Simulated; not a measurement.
# VP2 single point

input.yaml

```yaml
crystal:
  lattice:
    - [0.0, 3.031757, 0.0]
    - [2.592768, -1.515878, 5.55867]
    - [5.477765, 0.0, -5.55867]
  atoms:
    - { symbol: P, position: [0.297, 0.594, 0.3792] }
    - { symbol: P, position: [0.703, 0.406, 0.6208] }
    - { symbol: P, position: [0.9961, 0.9922, 0.6902] }
    - { symbol: P, position: [0.0039, 0.0078, 0.3098] }
    - { symbol: P, position: [0.6497, 0.2994, 0.0096] }
    - { symbol: P, position: [0.3503, 0.7006, 0.9904] }
    - { symbol: V, position: [0.6397, 0.2794, 0.2912] }
    - { symbol: V, position: [0.3603, 0.7206, 0.7088] }
    - { symbol: V, position: [0.0, 0.0, 0.0] }
  symmetry: { tolerance: 0.0003 }
kpoints:
  mp_grid: { grid: [7, 7, 3], shift: [0, 0, 0] }
  band_path:
    path:
      - [0.0, 0.0, 0.0]
      - [-0.53476991, 0.26738495, 0.0]
      - [-0.46523009, 0.73261505, 0.0]
      - [0.0, 0.5, 0.0]
      - [0.0, 0.0, 0.0]
      - [0.0, 0.5, -0.5]
      - [-0.48429353, 0.74214676, -0.5]
      - [-0.51570647, 0.25785324, -0.5]
      - [0.0, 0.0, -0.5]
      - [0.0, 0.0, 0.0]
      - [-0.5, 0.5, -0.5]
    npoints: 6
magnetization:
  spin_polarized: false
scf:
  occupations: { method: fermi_dirac }
  lower_state_search: "off"
  max_iter: 200
hamiltonian:
  pseudopotentials: { kind: paw }
  xc: r2scan
basis:
  ecutwfc: 500
  fft_grid_basis: typed
output:
  forces: true
  stress: true
  eigenvalues: true
  bader: true
  populations: true
  elf: true
  write_potential: true
  volumetric_format: npy
  dos:
    e_range: [-12, 8]
    de: 0.05
    projected: { site_lists: { P: [P], V: [V] } }
checkpoint:
  read: saved_state
```

The saved state is an earlier solution for the same cell, perhaps on another mesh. 

Output (shortened):

```
SCF iter   1: F=-13306.8544 eV  Δρ=2.97e-3  dr2=1.64e-2  dr2_τ=8.31e-3
SCF iter   2: F=-13306.8579 eV  Δρ=2.81e-3  dr2=1.23e-2  dr2_τ=9.67e-4
SCF iter   3: F=-13306.8658 eV  Δρ=1.30e-3  dr2=2.84e-3  dr2_τ=3.32e-4
SCF iter   4: F=-13306.8671 eV  Δρ=7.35e-4  dr2=1.03e-3  dr2_τ=7.19e-5
SCF iter   5: F=-13306.8679 eV  Δρ=1.87e-4  dr2=4.90e-5  dr2_τ=1.74e-6
SCF iter   6: F=-13306.8679 eV  Δρ=5.25e-5  dr2=3.74e-6  dr2_τ=5.96e-7
SCF iter   7: F=-13306.8679 eV  Δρ=2.55e-5  dr2=1.36e-6  dr2_τ=4.90e-8
SCF iter   8: F=-13306.8679 eV  Δρ=3.99e-6  dr2=2.30e-8  dr2_τ=1.57e-9
Free energy (F): -13306.8679 eV
Harris-Foulkes:  -13306.8679 eV  (|F-HF|=9.52e-9)
Internal energy: -13306.6867 eV  (E = F + TS)
E sigma→0 (E₀):  -13306.7773 eV
Entropy (-TS):   -0.1812 eV (-20.131 meV/atom)
Fermi energy:    10.9573 eV
--- Forces (eV/Å), atoms counted from 1 ---
  atom   1  P     -0.1109     0.0000     0.3772
  atom   2  P      0.1109     0.0000    -0.3772
  atom   3  P      0.2833     0.0000     0.7109
  atom   4  P     -0.2833     0.0000    -0.7109
  atom   5  P     -0.2287     0.0000     0.9911
  atom   6  P      0.2287     0.0000    -0.9911
  atom   7  V      1.4240     0.0000     0.0244
  atom   8  V     -1.4240     0.0000    -0.0244
  atom   9  V      0.0000     0.0000     0.0000
--- Stress (GPa, compression-positive) ---
       14.2914       0.0000       0.8643
        0.0000       2.5009       0.0000
        0.8643       0.0000      -0.4880
  P = ⅓ Tr σ = 5.4348 GPa (54.348 kbar)
--- Löwdin populations: 9 sites ---
  site symbol       q [e]
     0      P      5.0650
     1      P      5.0650
     2      P      5.0906
     3      P      5.0906
     4      P      5.0700
     5      P      5.0700
     6      V     12.5889
     7      V     12.5889
     8      V     12.5954
  spilling = 0.0112 (of n_electrons = 69.0000)
```

Origin: a known structure type with other elements, at an estimated volume, so it need not be a known compound. Caveats: no spin polarisation, so a magnetic state may lie lower; the k mesh is coarse if the cell is a metal.

Timing: the run behind this (9 atoms in its input) took 2.6 min (wall time) on one thread (processor not recorded). The program was a development build.
